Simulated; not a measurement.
## TmPt₂: a bulk modulus from differences

The cell was reached from a generator's guess, though it ends in a space group that the part of the Crystallography Open Database at hand lists for this formula.

These are results of DFT PBE, scalar-relativistic, plane waves, PAW, and for the lanthanide a 4f-in-core norm-conserving potential, in the program, not measurements. Settings of the last relaxation (6-atom cell): 690 eV, 8×8×8 k points, Gaussian smearing of 0.10 eV, no spin polarisation.

```
Tm Pt
1.0
     0.00000    3.81847    3.81847
     3.81847    0.00000    3.81847
     3.81847    3.81847    0.00000
Tm Pt
2 4
Direct
  0.25000 0.25000 0.25000
  0.00000 0.00000 0.00000
  0.62500 0.62500 0.12500
  0.62500 0.12500 0.62500
  0.62500 0.62500 0.62500
  0.12500 0.62500 0.62500
```

The cell was set to several volumes, with shape and atoms relaxed at each where symmetry leaves them free. Pressure is positive in compression, and energies count from the lowest row. No row has a gap on its mesh.

```csv
row,V (Å³/atom),P (GPa),ΔE (meV/atom)
1,16.332,29.91,182.9
2,16.888,?,?
3,17.445,12.32,40.0
4,18.002,5.61,9.4
5,18.559,0.00,0.0
6,19.115,-4.70,8.5
7,19.672,-8.63,31.9
8,20.415,-12.87,82.1
```

**Question.** Find B = −V·ΔP/ΔV from rows 4 and 6 and from rows 1 and 3, and from the two its slope B′ and its value B0 at zero pressure.

**Answer.** Rows 4 and 6 give −(18.002 + 19.115)/2 × (-4.70 − (5.61))/(19.115 − 18.002) = 171.9 GPa at a mean pressure of 0.46 GPa. Rows 1 and 3 give −(16.332 + 17.445)/2 × (12.32 − (29.91))/(17.445 − 16.332) = 266.9 GPa at a mean pressure of 21.12 GPa. So B′ = (266.9 − 171.9)/(21.12 − (0.46)) = 4.60 and B0 = 171.9 − 4.60 × (0.46) = 169.8 GPa. A third-order Birch–Murnaghan fit to all the energies gives B0 = 170.7 GPa and B′ = 4.9.

**Question.** Estimate the pressure and energy of row 2.

**Answer.** From row 5, V0 = 18.559 × (1 + (0.00)/169.8) = 18.559 Å³/atom. Murnaghan's form P = (B0/B′)·[(V0/V)^B′ − 1] gives (169.8/4.60) × [(18.559/16.888)^4.60 − 1] = 20.06 GPa; the computed pressure is 20.33 GPa, so the estimate is off by -0.27 GPa. The work of compression from row 3, with the mean of the two pressures, gives ΔE = 40.0 + (20.06 + 12.32)/2 × (17.445 − 16.888)/160.2 × 1000 = 96.3 meV/atom (1 eV/Å³ = 160.2 GPa); the computed value is 96.2 meV/atom.

These runs have no spin–orbit coupling, which can matter for Pt. All volumes keep the k mesh of the relaxed cell. Symmetry constrained the relaxation, so the result can be a saddle point.

The lanthanide is trivalent by construction, without f bands, f moments or other valences.

Wall-clock times with 6 atoms in the input, where recorded: PBE single point (7 runs), 16 to 25 s each; PBE cell relaxation (2 runs), 19 to 67 s each. They ran on one thread of Arm Neoverse V2. Launch command: `dft run input.yaml --threads 1 --pin off --max-ram 2816MiB --backend cpu --events-out ev --progress --plain --runs-dir out`. This isn't a like-for-like benchmark. The hosts were shared, and the program was a development build.
